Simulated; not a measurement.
The calculation used an electronic-structure code, DFT PBE, scalar-relativistic, plane waves, PAW. All cells share a 420 eV cutoff and Γ-centred k meshes spaced at most about 0.3 Å⁻¹ (about 0.25 or finer for metals, 2π included). No spin polarisation.

Each guess is relaxed in cell and atoms at zero pressure, on a coarse mesh first where it starts far from rest and then on a converged one. The steps can't lower the symmetry of the start, but it can rise. Energies are static (0 K, no zero-point motion).

Two unrelaxed guesses for Sn2Te3Pt:

A.

Space group P4/mmm (No. 123). a = 3.814 Å, b = 3.814 Å, c = 11.548 Å, α = 90.00°, β = 90.00°, γ = 90.00°
```json
{"atom": "Sn", "site": "2h", "symmetry": "4mm", "x": "0.5000", "y": "0.5000", "z": "0.3248"}
{"atom": "Te", "site": "2g", "symmetry": "4mm", "x": "0.0000", "y": "0.0000", "z": "0.8391"}
{"atom": "Te", "site": "1b", "symmetry": "4/mmm", "x": "0.0000", "y": "0.0000", "z": "0.5000"}
{"atom": "Pt", "site": "1c", "symmetry": "4/mmm", "x": "0.5000", "y": "0.5000", "z": "0.0000"}
```

B.

Space group P4/mmm (No. 123). a = 6.369 Å, b = 6.369 Å, c = 5.271 Å, α = 90.00°, β = 90.00°, γ = 90.00°
```csv
atom,site,symmetry,x,y,z
Sn,2e,mmm.,0.0000,0.5000,0.5000
Te,1b,4/mmm,0.0000,0.0000,0.5000
Te,1c,4/mmm,0.5000,0.5000,0.0000
Te,1a,4/mmm,0.0000,0.0000,0.0000
Pt,1d,4/mmm,0.5000,0.5000,0.5000
```

**Question.** Do they relax into the same structure? If not, which is lower?

**Answer.** No. A ends lower, by 90 meV/atom. A: P4/mmm at 28.0 Å³/atom → P4/mmm at 25.9 Å³/atom; B: P4/mmm at 35.6 Å³/atom → P4/mmm at 32.2 Å³/atom. Counting Te atoms around Pt and Sn (those within 1.25 times the shortest such distance or 1.15 times the sum of covalent radii; the shortest distance is added where it is long for a bond), the end of A has Sn 8 from 3.3 Å, Pt 8 and the end of B has Sn 2, Pt 2. The end of B holds Te–Te chains (shortest 2.83 Å); in the end of A the shortest Te–Te distance is 3.04 Å, near bonding range too. End of A. Conventional cell: a = 3.670 Å, c = 11.530 Å. Sn is surrounded by 8 Te at 3.30–3.41 Å, 4 Sn at 3.67 Å, 1 Pt at 3.73 Å and 1 Sn at 4.07 Å; Te on a site of symmetry 4mm has 4 Pt at 3.01 Å, 1 Te at 3.04 Å, 4 Sn at 3.41 Å, 4 Te at 3.67 Å and 1 Te at 4.24 Å; Pt is surrounded by 8 Te at 3.01 Å, 4 Pt at 3.67 Å and 2 Sn at 3.73 Å; 1 more site not described. End of B. Conventional cell: a = 5.836 Å, c = 5.667 Å. Around Sn lie 2 Pt at 2.92 Å and 2 Te at 2.92 Å; around Te on its first site lie 2 Te at 2.83 Å and 4 Sn at 2.92 Å; around Pt lie 2 Te at 2.83 Å and 4 Sn at 2.92 Å; 2 more sites not described.

Ends held by symmetry can be saddle points. Neither end is the lowest form computed: that has space group R-3m (No. 166) and lies 107 meV/atom below the better end. Even the lowest of the cells shown lies +0.11 eV/atom against the elements. These runs have no spin–orbit coupling, which can matter for Pt and Te. Some types were kept out of the candidates beforehand, so the set may lack a known form.
